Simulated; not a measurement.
## 7 guesses for GeSb₃O₂ and where they end

Level of theory: DFT PBE, scalar-relativistic, plane waves, PAW. All cells share a 420 eV cutoff and Γ-centred k meshes spaced at most about 0.3 Å⁻¹ (about 0.25 or finer for metals, 2π included). No spin polarisation in the final relaxations.

Each guess was relaxed in cell and atoms at zero pressure, within the symmetry of its start. All energies are static (0 K, no zero-point motion). Coordination counts O atoms around Ge and Sb (those within 1.25 times the shortest such distance or 1.15 times the sum of covalent radii; a plus sign parts nearer from farther groups; the shortest distance is added where it is long for a bond; a slash parts the counts of unlike sites).

| guess | made from | start group | V start (Å³/atom) | end group | V end (Å³/atom) | coordination at the end | gap on mesh (eV) | E over the lowest end (meV/atom) |
| --- | --- | --- | --- | --- | --- | --- | --- | --- |
| 1 | La2CuSi3 type | P-6m2 | 22.7 | P-6m2 | 19.3 | Ge 6 from 3.1 Å, Sb 6 from 3.1 Å | 0 | 753 |
| 2 | SmB2Rh3 type | P6/mmm | 20.3 | ? | ? | ? | ? | ? |
| 3 | RbAu3Se2 type | P-3m1 | 23.7 | P-3m1 | 20.6 | Ge 6 from 3.8 Å, Sb 2+2 | 0 | 324 |
| 4 | Zr2CuSb3 type | P-4m2 | 21.0 | P-4m2 | 23.1 | Ge 4 from 2.8 Å, Sb 1/4 from 2.8 Å | 0 | 134 |
| 5 | Zr3TiCu2 type | P4mm | 25.7 | P4mm | 20.5 | Ge 4 from 2.3 Å, Sb 1/4/5 from 3.6 Å | 0 | 0 |
| 6 | random cell | P4/mmm | 25.0 | P4/mmm | 22.9 | Ge 4 from 2.3 Å, Sb 4/5 from 3.7 Å | 0 | 20 |
| 7 | random cell | P6/mmm | 20.3 | P6/mmm | 38.9 | Ge 2, Sb 4 from 3.7 Å | 0 | 436 |

Guess 2 as it starts:

```cif
data_structure
_symmetry_space_group_name_H-M 'P6/mmm'
_symmetry_Int_Tables_number 191
_cell_length_a 6.2289
_cell_length_b 6.2289
_cell_length_c 3.6275
_cell_angle_alpha 90.000
_cell_angle_beta 90.000
_cell_angle_gamma 120.000
_cell_volume 121.89
loop_
_atom_site_label
_atom_site_type_symbol
_atom_site_symmetry_multiplicity
_atom_site_Wyckoff_symbol
_atom_site_fract_x
_atom_site_fract_y
_atom_site_fract_z
_atom_site_occupancy
Ge1 Ge 1 a 0.00000 0.00000 0.00000 1
Sb1 Sb 3 g 0.50000 0.00000 0.50000 1
O1 O 2 c 0.33333 0.66667 0.00000 1
```

Question: Predict the end of this guess and its energy over the lowest end.

Answer: It ends in space group P6/mmm (No. 191), with a = 6.549 Å, c = 3.288 Å, 20.4 Å³/atom and no gap. It lies 0.33 eV/atom over the lowest end, within the noise of guess 3 and below guess 7. The shortest distance is 2.51 Å (Sb–O) in this end and 2.25 Å (Sb–O) in the lowest (guess 5).

```yaml
crystal:
  lattice:
    - [6.54901, 0.00000, 0.00000]
    - [-3.27451, 5.67161, 0.00000]
    - [0.00000, 0.00000, 3.28819]
  atoms:
    - { symbol: Ge, position: [0.00000, 0.00000, 0.00000] }
    - { symbol: Sb, position: [0.50000, 0.00000, 0.50000] }
    - { symbol: Sb, position: [0.50000, 0.50000, 0.50000] }
    - { symbol: Sb, position: [0.00000, 0.50000, 0.50000] }
    - { symbol: O, position: [0.33333, 0.66667, 0.00000] }
    - { symbol: O, position: [0.66667, 0.33333, 0.00000] }
```

Energies over the elements count from the elements' standard structures at the same level (O₂ as a molecule), with no fitted energy shifts.

Question: Is the lowest end bound against the elements?

Answer: Yes: its formation energy is −0.27 eV/atom. A negative formation energy is needed for stability but isn't enough: competing phases decide.

The k mesh leaves some 4 meV/atom of noise in the energy of each metallic cell. No dispersion correction is applied, so the spacing and binding between layers, chains or molecules are poorly described (P4mm, P4/mmm, P6/mmm at 38.9 Å³/atom), and this can change margins and order among such cells. Spin–orbit coupling, which can matter for Sb, is left out. In P4mm, P4/mmm, P-4m2, P-3m1, P6/mmm at 20.4 Å³/atom and others an odd number of electrons in the primitive cell allows no gap without spin; a larger cell or a magnetic state could open one. A magnetic state wasn't ruled out in cells without spin, among them P6/mmm at 38.9 Å³/atom, P-6m2. Cells relaxed within their symmetry can be saddle points. A lower structure may well exist outside this small set. Some types were kept out of the candidates beforehand, so the set may lack a known form.

Timing: 7 of the runs behind this (PBE cell relaxation; inputs of 6 atoms) took 45 s to 10 min of wall time each (median 3.1 min), on one thread of Intel Xeon at 2.7 GHz. Launch command: `dft run input.yaml --threads 1 --pin off --max-ram 2560MiB --backend cpu --events-out ev --progress --plain --runs-dir out`. The hosts were shared with other jobs. The program was a development build.
